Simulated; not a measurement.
## Energy ranking of Sn2Te3O structures

All numbers below come from DFT PBE, scalar-relativistic, plane waves, PAW. Settings: cutoff 420 eV, Γ-centred meshes spaced at most about 0.3 Å⁻¹, and about 0.25 Å⁻¹ or finer for metals (2π included), Gaussian smearing. No spin polarisation.

Formation energies are uncorrected and refer to the elements' standard structures at the same level (O₂ as a molecule). The references include grey tin.

All energies are static (0 K, no zero-point motion). Only the structures computed here compete, so a lower one can exist. Weakly bound directions are ill-defined at this level, which has no dispersion term (P4mm, R-3m at 29.8 Å³/atom), and this can change margins and order among such cells. Spin–orbit coupling, which can matter for Te, is left out. The zero gap of I4/mmm may come from the functional, which often closes small gaps. The reference form of Te is held partly by dispersion forces, which this level lacks.

Invented guesses were relaxed alike, and ends that match in structure were merged. ΔE counts from the first row. Coordination counts O or Te atoms around Sn (for each partner element, those within 1.25 times its shortest distance or 1.15 times the sum of covalent radii, where it is the nearest in units of that sum or under 1.3; a plus sign parts groups by distance over the sum of covalent radii; the shortest distance is added where it exceeds 1.18 times the sum of covalent radii; a slash parts the counts of unlike sites). The ends were matched against large subsets of the Crystallography Open Database and the Materials Project, so a missing match doesn't prove that a structure is unreported.

```csv
#,reached from,type and space group,atoms,Å³/atom,coordination,ΔE (meV/atom),gap on mesh (eV),in databases
1,Zr2As3S type (P4mm),P4mm (No. 99),6,30.7,Sn 1+4/5 from 3.3 Å,0,0.00,no match
2,random cell,R-3m (No. 166),6,29.8,Sn 1+9,187,0.00,no match
3,random cell,I4/mmm (No. 139),6,32.3,Sn 4,220,0.00,no match
4,Y2AlCo3 type (R-3m),R-3m (No. 166),6,26.3,Sn 3,418,0.00,no match
5,CeAl2Pt3 type (P6/mmm),P6/mmm (No. 191),6,30.4,Sn 6 from 3.4 Å,692,0.00,no match
```

The lowest: Space group P4mm (No. 99), tetragonal, a = 4.261 Å, c = 10.154 Å. Sn on its first site has 4 O at 3.09 Å and 5 Te at 3.32–3.41 Å; Sn on its second site has 1 O at 1.98 Å and 4 Te at 3.11 Å; Te on a site of symmetry 2mm has 4 Te at 3.01 Å and 2 Sn at 3.32 Å; Te on a site of symmetry 4mm has 4 Sn at 3.11 Å and 1 Sn at 3.41 Å; O has 1 Sn at 1.98 Å and 4 Sn at 3.09 Å. Its energy over the elements is −0.24 eV/atom. A negative formation energy is needed for stability but isn't enough: competing phases decide. An observed structure of this formula, if there is one, may be missing.

```
Sn Te O
1.0
     4.26121    0.00000    0.00000
     0.00000    4.26121    0.00000
     0.00000    0.00000   10.15387
Sn Te O
2 3 1
Cartesian
  2.1306 2.1306 7.0455
  0.0000 0.0000 4.3900
  2.1306 0.0000 9.5876
  0.0000 2.1306 9.5876
  2.1306 2.1306 3.6308
  0.0000 0.0000 6.3739
```

The second: Space group R-3m (No. 166), trigonal, a = 6.418 Å, c = 15.039 Å. Around Sn lie 1 O at 2.02 Å, 3 Te at 3.52 Å and 6 Te at 3.79 Å; around Te lie 4 Te at 3.21 Å, 2 O at 3.21 Å, 2 Sn at 3.52 Å and 4 Sn at 3.79 Å; O has 2 Sn at 2.02 Å and 6 Te at 3.21 Å. The shortest distance is 1.98 Å (Sn–O) in the first and 2.02 Å (Sn–O) in the second. The first holds Te–Te nets (shortest 3.01 Å); in the second the shortest Te–Te distance is 3.21 Å, near bonding range too. Cells relaxed within their symmetry can be saddle points.

```cif
data_structure
_symmetry_space_group_name_H-M 'R-3m:H'
_symmetry_Int_Tables_number 166
_cell_length_a 6.4176
_cell_length_b 6.4176
_cell_length_c 15.0387
_cell_angle_alpha 90.000
_cell_angle_beta 90.000
_cell_angle_gamma 120.000
_cell_volume 536.39
loop_
_atom_site_label
_atom_site_type_symbol
_atom_site_symmetry_multiplicity
_atom_site_Wyckoff_symbol
_atom_site_fract_x
_atom_site_fract_y
_atom_site_fract_z
_atom_site_occupancy
Sn1 Sn 6 c 0.33333 0.66667 0.80076 1
Te1 Te 9 e 0.16667 0.33333 0.33333 1
O1 O 3 a 0.00000 0.00000 0.00000 1
```

Some structure types and database cells were kept out of the candidates from the start, so a known form may be missing.
